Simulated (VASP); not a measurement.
## From VASP inputs to the unnamed code: AlGaAs₂ (ordered alloy on zincblende lattice)

INCAR

```
PREC = Accurate
NELM = 120
LWAVE = .FALSE.
NSW = 0
EDIFF = 1E-7
NBANDS = 21
LCHARG = .FALSE.
SIGMA = 0.01
LREAL = .FALSE.
ISMEAR = 0
GGA = CA
ISIF = 2
LASPH = .TRUE.
ENCUT = 520
IBRION = -1
```

KPOINTS

```
KPOINTS created by Atomic Simulation Environment
0
Gamma
8 8 8
0 0 0
```

KPOINTS_OPT

```
special points
9
Reciprocal
0.0000000000 0.0000000000 0.0000000000 1
0.5000000000 0.0000000000 0.0000000000 1
0.5000000000 0.1875517395 -0.1875517395 1
0.8124482605 0.5000000000 0.1875517395 1
0.5000000000 0.5000000000 0.5000000000 1
0.3437758698 0.0000000000 -0.3437758698 1
0.6562241302 0.3437758698 0.0000000000 1
0.5000000000 0.5000000000 0.0000000000 1
0.6562241302 0.6562241302 0.1875517395 1
```

POSCAR

```
Al Ga As
 1.0000000000000000
     2.0066904833140700    1.1585632907216390    6.5457005964516046
    -2.0066904833140700    1.1585632907216390    6.5457005964516046
    -0.0000000000000000   -2.3171265814432780    6.5457005964516046
 Al  Ga  As
   1   1   2
Cartesian
  2.0066904833140695  1.1585632907216388  6.5521078455118911
 -0.0000000000000001 -0.0000000000000001  9.8151768522511826
  0.0000000000000000 -0.0000000000000000  7.3586022878016095
 -0.0000000000000000 -0.0000000000000002 17.1847417422578452
```

VASP ran with the recommended LDA PAW datasets (26 valence electrons in the cell).

**Question.** Translate these files to an unnamed-code input.

**Answer.** 

```yaml
crystal:
  lattice:
    - [2.0066904833, 1.1585632907, 6.5457005965]
    - [-2.0066904833, 1.1585632907, 6.5457005965]
    - [0.0, -2.3171265814, 6.5457005965]
  atoms:
    - { symbol: Al, position: [1.0003262828, 0.0003262828, 0.0003262828] }
    - { symbol: Ga, position: [0.4998281802, 0.4998281802, 0.4998281802] }
    - { symbol: As, position: [0.3747295485, 0.3747295485, 0.3747295485] }
    - { symbol: As, position: [0.8751159884, 0.8751159884, 0.8751159884] }
kpoints:
  mp_grid: { grid: [8, 8, 8] }
  band_path:
    path:
      - [0.0, 0.0, 0.0]
      - [0.5, 0.0, 0.0]
      - [0.5, 0.1875517395, -0.1875517395]
      - [0.8124482605, 0.5, 0.1875517395]
      - [0.5, 0.5, 0.5]
      - [0.3437758698, 0.0, -0.3437758698]
      - [0.6562241302, 0.3437758698, 0.0]
      - [0.5, 0.5, 0.0]
      - [0.6562241302, 0.6562241302, 0.1875517395]
    npoints: 1
hamiltonian:
  xc: lda
scf:
  occupations: { method: fixed }
  n_extra_bands: 5
output:
  forces: true
  stress: true
  eigenvalues: true
```

Other inputs would serve too.

|  | VASP | unnamed code |
| --- | --- | --- |
| gap between bands v and c | 0.72 eV | 0.68 eV |
| least direct gap | 0.72 eV | 0.68 eV |
| pressure | -1.8 GPa | -2.1 GPa |
| largest force | 0.05 eV/Å | 0.05 eV/Å |

Each program uses its own PAW datasets. VASP's cell holds 26 valence electrons and the unnamed code's 46. LDA means the Perdew–Zunger form with relativistic exchange in VASP and the Perdew–Wang form in the unnamed code. The unnamed code's stress includes a Pulay correction; VASP's doesn't.

Timing: the LDA single point behind this (4 atoms in its input) took 2.6 min of wall time on one MPI rank of Intel Xeon 6975P-C. Command: `mpirun -np 1 vasp_std`. The host was shared with other jobs.
